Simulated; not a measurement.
The cell below belongs to a search over invented structures; it isn't taken from experiment.

Input and command of a plane-wave DFT calculation:

```yaml
crystal:
  lattice:
    - [5.1583791657, 0.0013692856, -0.009896467]
    - [2.2156856229, 5.057407038, -0.0043081482]
    - [1.9501504757, -0.7904983748, 5.49029103]
  atoms:
    - { symbol: "Y", position: [0.9040289426, 0.1464527028, 0.003505042] }
    - { symbol: "Y", position: [0.2360212978, 0.7106818648, 0.4291959802] }
    - { symbol: Al, position: [0.5043772911, 0.1158068051, 0.5566518383] }
    - { symbol: Al, position: [0.6256567708, 0.7598500828, 0.8709154348] }
    - { symbol: Al, position: [0.9142480236, 0.3241974641, 0.502951841] }
    - { symbol: Si, position: [0.823945705, 0.6777878384, 0.2243348884] }
    - { symbol: Si, position: [0.3102219689, 0.509223242, 0.9064449753] }
basis:
  ecutwfc: 500
kpoints:
  mp_grid: { grid: [8, 6, 6] }
hamiltonian:
  xc: r2scan
scf:
  occupations: { method: gaussian, width: 0.1 }
output:
  forces: true
  stress: true
  eigenvalues: true
```

```bash
dft run input.yaml --threads 1 --pin off --max-ram 2560MiB --backend cpu --events-out ev --progress --plain --runs-dir out
```

Processor: Intel(R) Xeon(R) Processor @ 2.70GHz, 1 thread, on a host shared with other jobs.

Task: Estimate time, memory and problem size.

Result: About 86 s, peak memory 1 GiB. It solves 27 bands at 148 k points (after reduction by symmetry) with about 3657 plane waves, in 7 SCF iterations.
